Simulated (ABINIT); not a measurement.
# GdSe (Fm-3m) in ABINIT: single point with r2SCAN+U

Aim: the single point of GdSe with r2SCAN+U.

All numbers are computed with ABINIT 10.8.3 (patched build); they aren't measurements. Logs are shortened: lines on timing, memory, paths and dates and some standing lists are left out, and cuts for length are marked. The log counts tension as positive stress, the text compression.

## Step 1: The structure

It takes space group Fm-3m (No. 225, cubic). The conventional cell has a = 5.771 Å, b = 5.771 Å, c = 5.771 Å, α = 90.00°, β = 90.00°, γ = 90.00°. Gd (site symmetry m-3m) is surrounded by 6 Se at 2.89 Å. Around Se (site symmetry m-3m) lie 6 Gd at 2.89 Å.

The cell comes from a database or a generator and needn't be the stable form of this composition.

## Step 2: Single point, r2SCAN+U, collinear spin, ferromagnetic start

run.abi reads:

```
# Pseudopotentials
pp_dirpath "./"
pseudos "Gd.GGA_PBE-dft.xml, Se.GGA_PBE-dft.xml"

# Structure
acell 4.0807137433 4.0807137433 4.0807137433 Angstrom
rprim
     0.0000000000     0.7071067812     0.7071067812
     0.7071067812     0.0000000000     0.7071067812
     0.7071067812     0.7071067812     0.0000000000
ntypat 2
znucl 64 34
natom 2
typat 1 2
xcart
     5.4528054129     5.4528054129     5.4528054129
     0.0000000000     0.0000000000     0.0000000000

# Plane-wave basis
ecut 17.0
pawecutdg 34.0

# k points
kptopt 1
ngkpt 5 5 5
nshiftk 1
shiftk 0.0 0.0 0.0

# Exchange and correlation
ixc -497498
usekden 1
pawxcdev 0

# Bands and occupations
nband 26
occopt 7
tsmear 0.00183747

# Spin
nsppol 2
spinat
     0.0000000000     0.0000000000     7.0000000000
     0.0000000000     0.0000000000     0.0000000000
magconon 2
magcon_lambda 0.01

# DFT+U
usepawu 1
lpawu 3 -1
upawu 3.0 0.0 eV
jpawu 0.0 0.0 eV

# SCF cycle
nstep 100
tolvrs 1.0e-7

# Output
iomode 3
prtwf 0
prtden 0
prteig 0
prtebands 0
```

Potentials or basis: unnamed-code PAW PBE default generated set, frozen core.

Started as:

```console
$ abinit run.abi > log 2>&1
```

run.abo:

```text
[... set-up lines left out ...]
 ETOT  1  -215.10342851495    -2.151E+02 2.861E+01 2.392E+02 2.982E+00 2.982E+00
 ETOT  2  -209.60408043959     5.499E+00 1.700E+00 1.677E+03 2.907E+00 7.475E-02
 ETOT  3  -211.87484045839    -2.271E+00 1.198E+00 2.012E+03 6.339E-02 1.136E-02
 ETOT  4  -166.81468475249     4.506E+01 3.616E+00 2.223E+03 5.391E-01 5.278E-01
 ETOT  5  -211.84465012023    -4.503E+01 2.484E+00 2.012E+03 6.267E-01 9.891E-02
 ETOT  6  -174.52368084892     3.732E+01 5.996E+00 1.826E+03 3.442E+00 3.343E+00
 ETOT  7  -211.88660801477    -3.736E+01 4.401E+00 2.191E+03 3.381E+00 7.854E-02
 ETOT  8  -202.85466840339     9.032E+00 4.773E+01 9.199E+03 8.112E-01 7.730E-01
 ETOT  9  -212.26714305294    -9.412E+00 1.600E+01 1.094E+04 2.282E+00 3.055E+00
 ETOT 10  -211.22549488248     1.042E+00 6.988E+00 1.086E+04 7.246E-01 2.596E+00
[... 21 lines left out ...]
 ETOT 32  -207.88904295287    -5.707E-03 2.501E-03 3.980E-01 1.572E-03 7.115E+00
 ETOT 33  -207.89364261570    -4.600E-03 5.904E-04 8.851E-02 1.788E-03 7.116E+00
 ETOT 34  -207.89601316244    -2.371E-03 8.418E-04 2.797E-03 3.213E-03 7.120E+00
 ETOT 35  -207.89582601887     1.871E-04 1.308E-04 3.555E-03 1.659E-03 7.118E+00
 ETOT 36  -207.89604222492    -2.162E-04 8.397E-05 5.693E-04 1.313E-03 7.118E+00
 ETOT 37  -207.89623045283    -1.882E-04 2.539E-05 2.927E-05 4.353E-04 7.118E+00
 ETOT 38  -207.89628354048    -5.309E-05 2.924E-05 2.648E-06 1.926E-04 7.117E+00
 ETOT 39  -207.89631883227    -3.529E-05 2.156E-05 9.435E-07 1.071E-04 7.117E+00
 ETOT 40  -207.89635087839    -3.205E-05 8.550E-06 1.036E-07 7.579E-05 7.117E+00
 ETOT 41  -207.89636103529    -1.016E-05 3.997E-06 8.771E-09 3.485E-05 7.117E+00

 At SCF step   41       nres2   =  8.77E-09 < tolvrs=  1.00E-07 =>converged.

Result for kinetic energy density :

--------------------------------------------------------------------------------
 Total kinetic energy density [Ha/Bohr^3]
)     Maximum=    1.9522E+00  at reduced coord.    0.4889    0.4889    0.5111
)     Minimum=    2.0778E-03  at reduced coord.    0.2444    0.2444    0.2444
   Integrated=    1.9348E+01
 Spin up density      [Ha/Bohr^3]
)     Maximum=    1.0531E+00  at reduced coord.    0.4889    0.4889    0.5111
)     Minimum=    1.1247E-03  at reduced coord.    0.2444    0.2444    0.2444
   Integrated=    1.0922E+01
 Spin down density    [Ha/Bohr^3]
)     Maximum=    8.9907E-01  at reduced coord.    0.4889    0.4889    0.5111
)     Minimum=    9.5312E-04  at reduced coord.    0.2444    0.2444    0.2444
   Integrated=    8.4264E+00
 Magnetization (spin up - spin down) [Ha/Bohr^3]
)     Maximum=    1.5406E-01  at reduced coord.    0.4889    0.4889    0.5111
)     Minimum=   -3.9479E-03  at reduced coord.    0.0000    0.0000    0.0000
   Integrated=    2.4955E+00
 Relative magnetization (=zeta, between -1 and 1)
)     Maximum=    2.0805E-01  at reduced coord.    0.5556    0.5556    0.5778
)     Minimum=   -1.5062E-02  at reduced coord.    0.0000    0.0000    0.0000
--------------------------------------------------------------------------------

 Cartesian components of stress tensor (hartree/bohr^3)
  sigma(1 1)= -8.55231605E-05  sigma(3 2)=  0.00000000E+00
  sigma(2 2)= -8.55231605E-05  sigma(3 1)=  0.00000000E+00
  sigma(3 3)= -8.55231605E-05  sigma(2 1)=  0.00000000E+00

--- !ResultsGS
iteration_state: {dtset: 1, }
comment   : Summary of ground state results
lattice_vectors:
- [  0.0000000,   5.4528054,   5.4528054, ]
- [  5.4528054,   0.0000000,   5.4528054, ]
- [  5.4528054,   5.4528054,   0.0000000, ]
lattice_lengths: [   7.71143,    7.71143,    7.71143, ]
lattice_angles: [ 60.000,  60.000,  60.000, ] # degrees, (23, 13, 12)
[... 96 lines left out ...]
   1.00000    1.00000    1.00000    1.00000    1.00000    1.00000    1.00000    1.00000
   1.00000    1.00000    1.00000    1.00000    1.00000    1.00000    1.00000    0.00000
   0.00000    0.00000
 prteigrs : prtvol=0 or 1, do not print more k-points.

 Eigenvalues (hartree) for nkpt=  10  k points, SPIN DOWN:
 kpt#   1, nband= 26, wtk=  0.00800, kpt=  0.0000  0.0000  0.0000 (reduced coord)
  -1.59079   -1.59079   -1.59037   -1.59037   -1.59037   -1.38661   -0.56860   -0.56860
  -0.56860   -0.33257    0.12087    0.12087    0.12087    0.25874    0.25874    0.25874
   0.29311    0.29311    0.30320    0.31119    0.32552    0.32552    0.32552    0.33525
   0.33525    0.33525
      occupation numbers for kpt#   1
   1.00000    1.00000    1.00000    1.00000    1.00000    1.00000    1.00000    1.00000
   1.00000    1.00000    1.00000    1.00000    1.00000    0.00000    0.00000    0.00000
   0.00000    0.00000    0.00000    0.00000    0.00000    0.00000    0.00000    0.00000
   0.00000    0.00000
 prteigrs : prtvol=0 or 1, do not print more k-points.

--- !EnergyTerms
iteration_state     : {dtset: 1, }
comment             : Components of total free energy in Hartree
kinetic             :  1.93482794779792E+01
hartree             :  7.06656713310709E+01
xc                  : -1.20168915936848E+01
Ewald energy        : -1.50697938652828E+02
psp_core            :  9.89102382325645E+00
local_psp           : -1.62199940750994E+02
PAW spherical_terms :  1.70968166603640E+01
internal            : -2.07912979704837E+02
'-kT*entropy'       : -8.92894870182714E-05
total_energy        : -2.07913068994324E+02
total_energy_eV     : -5.65760282599184E+03
...

--- !EnergyTermsDC
iteration_state     : {dtset: 1, }
comment             : '"Double-counting" decomposition of free energy'
band_energy         : -2.28878868020345E+01
Ewald energy        : -1.50697938652828E+02
psp_core            :  9.89102382325645E+00
xc_dc               : -6.90027989466486E+01
PAW spherical_terms :  2.48013288324567E+01
internal            : -2.07896271745798E+02
'-kT*entropy'       : -8.92894870182714E-05
total_energy_dc     : -2.07896361035285E+02
total_energy_dc_eV  : -5.65714817926506E+03
...

--- !EnergyTermsWithPAWCore
iteration_state     : {dtset: 1, }
comment             : 'Components of total free energy, including PAW core contributions'
Total energy        : -1.30182858225641E+04
Total energy DC     : -1.30182691146050E+04
Total energy (eV)   : -3.54245603778370E+05
Total energy DC (eV): -3.54245149131643E+05
...

 Cartesian components of stress tensor (hartree/bohr^3)
  sigma(1 1)= -8.55231605E-05  sigma(3 2)=  0.00000000E+00
  sigma(2 2)= -8.55231605E-05  sigma(3 1)=  0.00000000E+00
  sigma(3 3)= -8.55231605E-05  sigma(2 1)=  0.00000000E+00

-Cartesian components of stress tensor (GPa)         [Pressure=  2.5162E+00 GPa]
- sigma(1 1)= -2.51617825E+00  sigma(3 2)=  0.00000000E+00
- sigma(2 2)= -2.51617825E+00  sigma(3 1)=  0.00000000E+00
- sigma(3 3)= -2.51617825E+00  sigma(2 1)=  0.00000000E+00

== END DATASET(S) ==============================================================
================================================================================

 -outvars: echo values of variables after computation  --------
            acell      7.7114313731E+00  7.7114313731E+00  7.7114313731E+00 Bohr
           etotal     -2.0789636104E+02
            fcart     -0.0000000000E+00 -0.0000000000E+00 -0.0000000000E+00
                      -0.0000000000E+00 -0.0000000000E+00 -0.0000000000E+00
            rprim      0.0000000000E+00  7.0710678120E-01  7.0710678120E-01
                       7.0710678120E-01  0.0000000000E+00  7.0710678120E-01
                       7.0710678120E-01  7.0710678120E-01  0.0000000000E+00
           strten     -8.5523160456E-05 -8.5523160456E-05 -8.5523160456E-05
                       0.0000000000E+00  0.0000000000E+00  0.0000000000E+00
           xangst      2.8855003580E+00  2.8855003580E+00  2.8855003580E+00
                      -1.9858197595E-09 -1.9858197595E-09 -1.9858197595E-09
             xred      4.9999999966E-01  4.9999999966E-01  4.9999999966E-01
                      -3.4410319039E-10 -3.4410319039E-10 -3.4410319039E-10
 Calculation completed.
```

Wall time 13 min (1 thread of Arm Neoverse V1, shared host); peak memory 0.44 GiB.

Results:

```yaml
Band_gap_on_the_k_mesh: none (metal or under the smearing width)
Net_moment: 7.23 μB per cell
Site_moments: Gd +7.12; Se -0.02 μB
Valence_electrons_inside_the_program's_atomic_spheres: Gd 15.73; Se 15.41
```

Eigenvalues of the final occupation matrices:
| site | spin | trace | eigenvalues |
| --- | --- | --- | --- |
| atom 1 | 1 | 6.95 | 0.99 0.99 0.99 0.99 0.99 0.99 0.99 |
| atom 1 | 2 | 0.04 | 0.00 0.00 0.00 0.00 0.01 0.01 0.01 |

Caveat: the k mesh is coarse (spacing up to 0.38 Å⁻¹), so the values aren't converged; the printed total is off under the moment penalty; Libxc's GGAs can fail where the two spin gradients oppose each other; moments held by a penalty levels and stress carry it; the PAW data sets were made with another functional, which shifts forces and pressure a little; spin-orbit coupling is left out, which moves the levels of the heavy elements; a cell with one magnetic atom can't hold antiferromagnetic order, which such compounds often take.
